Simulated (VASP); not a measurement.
**VASP 6.6.1 run: BP**

INCAR

```
LWAVE = .FALSE.
LREAL = .FALSE.
IVDW = 20
SIGMA = 0.02
IBRION = -1
NSW = 0
EDIFF = 1E-7
ISIF = 2
ISMEAR = -1
GGA = PE
LCHARG = .FALSE.
NELM = 120
LASPH = .TRUE.
ENCUT = 520
NBANDS = 48
PREC = Accurate
```

KPOINTS

```
KPOINTS created by Atomic Simulation Environment
0
Gamma
12 12 6
0 0 0
```

POSCAR

```
B  P
 1.0000000000000000
     3.1908130447863896    0.0000000000000000    0.0000000000000000
    -1.5954065223931948    2.7633251555117870    0.0000000000000000
     0.0000000000000000    0.0000000000000000    5.4012790348999999
 B   P
   2   2
Cartesian
 -0.0000000000000001  1.8422167703411909  0.0049070977549463
  1.5954065223931944  0.9211083851705955  2.7055466152049461
 -0.0000000000000001  1.8422167703411909  2.0205725403325530
  1.5954065223931944  0.9211083851705955  4.7212120577825525
```

The recommended PBE PAW datasets give the neutral cell 16 valence electrons.

Command

```
mpirun -np 1 vasp_std
```

OSZICAR

```
N       E                     dE             d eps       ncg     rms          rms(c)
DAV:   1     0.393083680955E+02    0.39308E+02   -0.52978E+03  7296   0.295E+02
DAV:   2    -0.252527404361E+02   -0.64561E+02   -0.60135E+02  8968   0.855E+01
DAV:   3    -0.271334116523E+02   -0.18807E+01   -0.18554E+01  8856   0.121E+01
DAV:   4    -0.271378534806E+02   -0.44418E-02   -0.44413E-02  8328   0.599E-01
DAV:   5    -0.271378613234E+02   -0.78427E-05   -0.78427E-05  8896   0.289E-02    0.991E+00
DAV:   6    -0.259870200960E+02    0.11508E+01   -0.49938E-02  8296   0.226E+00    0.506E+00
DAV:   7    -0.258070133936E+02    0.18001E+00   -0.95895E-02  8984   0.111E+00    0.183E+00
DAV:   8    -0.257960662290E+02    0.10947E-01   -0.14948E-02  8272   0.432E-01    0.217E-01
DAV:   9    -0.257965780531E+02   -0.51182E-03   -0.10601E-03  8448   0.900E-02    0.139E-01
DAV:  10    -0.257967415956E+02   -0.16354E-03   -0.14199E-04  8296   0.399E-02    0.596E-02
DAV:  11    -0.257967381983E+02    0.33973E-05   -0.13300E-05  8336   0.957E-03    0.156E-02
DAV:  12    -0.257967434330E+02   -0.52347E-05   -0.36766E-06  8336   0.526E-03    0.217E-03
DAV:  13    -0.257967435725E+02   -0.13946E-06   -0.12158E-07  8944   0.948E-04    0.756E-04
DAV:  14    -0.257967435889E+02   -0.16431E-07   -0.13134E-08  7304   0.360E-04
   1 F= -.26668555E+02 E0= -.26668555E+02  d E =-.221852E-13
```

From OUTCAR

```
k-points           NKPTS =     76   k-points in BZ     NKDIM =     76   number of bands    NBANDS=     48

   NELECT =      16.0000    total number of electrons

   dimension x,y,z NGX =    24 NGY =   24 NGZ =   40
   dimension x,y,z NGXF=    48 NGYF=   48 NGZF=   80

  energy-cutoff  :      520.00
  volume of cell :       47.62
      direct lattice vectors                 reciprocal lattice vectors
     3.190813045  0.000000000  0.000000000     0.313399747  0.180941428  0.000000000
    -1.595406522  2.763325156  0.000000000     0.000000000  0.361882856  0.000000000
     0.000000000  0.000000000  5.401279035     0.000000000  0.000000000  0.185141333

 k-points in reciprocal lattice and weights: KPOINTS created by Atomic Simulation Env
   0.00000000  0.00000000  0.00000000       0.001
   0.08333333  0.00000000  0.00000000       0.007
   0.16666667  0.00000000  0.00000000       0.007
   0.25000000  0.00000000  0.00000000       0.007
   0.33333333  0.00000000  0.00000000       0.007
   0.41666667  0.00000000  0.00000000       0.007
   0.50000000  0.00000000  0.00000000       0.003
   0.08333333  0.08333333  0.00000000       0.007
   ...

 E-fermi :   8.0381

 k-point     1 :       0.0000    0.0000    0.0000
  band No.  band energies     occupation
      1      -8.0985      2.00000
      2      -5.1048      2.00000
      3      -1.7075      2.00000
      4       5.5736      2.00000
      5       5.5736      2.00000
      6       6.9883      2.00000
      7       7.5250      2.00000
      8       7.5250      2.00000
      9      10.3145      0.00000
     10      10.3836      0.00000
     11      10.3836      0.00000
     12      10.9158      0.00000
     13      13.2211      0.00000
     14      13.2211      0.00000
     15      14.9878      0.00000
     16      16.9311      0.00000
     17      16.9311      0.00000
     18      17.9439      0.00000
     19      19.2233      0.00000
     20      19.9776      0.00000
     21      20.4131      0.00000
     22      20.4131      0.00000
     23      22.1623      0.00000
     24      23.9108      0.00000
     25      24.8430      0.00000
     26      24.8430      0.00000
     27      29.8418      0.00000
     28      29.8418      0.00000
     29      30.4147      0.00000
     30      30.8341      0.00000
     31      30.8341      0.00000
     32      34.2425      0.00000
     33      34.2425      0.00000
     34      34.7755      0.00000
     35      34.9675      0.00000
     36      38.7699      0.00000
     37      39.7565      0.00000
     38      40.5664      0.00000
     39      41.4288      0.00000
     40      41.4288      0.00000
     41      42.2034      0.00000
     42      42.2034      0.00000
     43      45.9482      0.00000
     44      45.9482      0.00000
     45      47.4717      0.00000
     46      47.4717      0.00000
     47      50.0470      0.00000
     48      50.2729      0.00000

 ...

  Total      -0.39278    -0.39278    -3.07239     0.00000    -0.00000    -0.00000
  in kB     -13.21393   -13.21393  -103.36119     0.00000    -0.00000    -0.00000
  external pressure =      -43.26 kB  Pullay stress =        0.00 kB

 POSITION                                       TOTAL-FORCE (eV/Angst)
 -----------------------------------------------------------------------------------
      0.00000      1.84222      0.00491        -0.000000     -0.000000     -0.034570
      1.59541      0.92111      2.70555         0.000000      0.000000     -0.034570
      0.00000      1.84222      2.02057         0.000000     -0.000000      0.034570
      1.59541      0.92111      4.72121        -0.000000     -0.000000      0.034570
 -----------------------------------------------------------------------------------
    total drift:                                0.000000      0.000000     -0.000216

  FREE ENERGIE OF THE ION-ELECTRON SYSTEM (eV)
  ---------------------------------------------------
  free  energy   TOTEN  =       -26.6685549047 eV

  energy  without entropy=      -26.6685549047  energy(sigma->0) =      -26.66855490
```

It converged. Results: gap between bands v and c on the k mesh 1.06 eV; least direct gap on the k mesh 2.79 eV; pressure -4.3 GPa; largest force 0.03 eV/Å. Band v is the last that the valence electrons fill when counted band by band, and c is the next.

On sound settings PBE gives a gap of 1.06 eV on its mesh and a pressure of -2.2 GPa for the intended cell.

The run took about 2.3 min on one core of a shared host (Intel Xeon Platinum 8488C) and held 0.24 GiB at most.
